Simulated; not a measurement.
# Competing defect configurations in cubic perovskite CaTiO3, charge 0

Calculated with an electronic-structure code (density functional theory, PAW, plane waves); no spin–orbit coupling unless a column names it. Supercell Ca7Ti8O23, charge 0, a = 7.683 Å, b = 7.683 Å, c = 7.683 Å, α = 90.00°, β = 90.00°, γ = 90.00°, the single k point (¼, ¼, ¼) without its symmetry partners. All starts hold the same atoms, so total energies compare directly. Each was relaxed with PBEsol in a fixed cell; other functionals are single points on PBEsol atoms.

Starts (places in fractions of the cell):
- start 1: a Ca vacancy and an O vacancy, 2.72 Å apart on the ideal sites at (0.500, 0.500, 0.500; 0.250, 0.250, 0.500)
- start 2: a Ca vacancy and an O vacancy, 4.70 Å apart on the ideal sites at (0.500, 0.500, 0.500; 0.250, 0.250, 0.000)

Which start is likely to end lowest, and by about how much?

PBEsol: start 1, by 0.19 eV over the next; HSE06: start 1, by 0.23 eV over the next.

```tsv
start	PBEsol energy above the lowest (eV)	HSE06 energy above the lowest (eV)	moment (μB; PBEsol, HSE06)	nearest atoms at the end (Å)
start 1	0.00	0.00	0 (no spin)	O 2.47, O 2.52, O 2.63, O 2.85
start 2	0.19	0.23	0 (no spin)	O 2.37, O 2.44, O 2.76, O 2.86
```

The functionals agree on the lowest. By HSE06 the Boltzmann weight of the second against the lowest is about 0.07 at 1000 K, before site counts and vibrations. By HSE06, against the pair started farthest apart (start 2), the nearest (start 1) lies 0.23 eV lower; the far pair isn't yet free of its partner and images.

Nearest atoms count from the first placed atom, else from the first vacant site. Each end is a point of small forces, not tested as a minimum, and a lower structure may exist that no start reached. The ideal cubic host may itself distort, and open points of one kind can be equal by symmetry.

Wall-clock times with 38 atoms in the input: PBEsol relaxation (2 runs), 52 to 59 s each; HSE06 single point (2 runs), 67 to 81 s each. They ran on 8 threads of AMD EPYC 7R43 or Intel Xeon 6975P-C. Launch command: `dft run in.yaml --threads 8 --pin off --max-ram 13300MiB --runs-dir r --events-out ev --progress --plain`. The times give a sense of scale, and aren't a controlled comparison. The machines were shared with other jobs. The program was a development build.
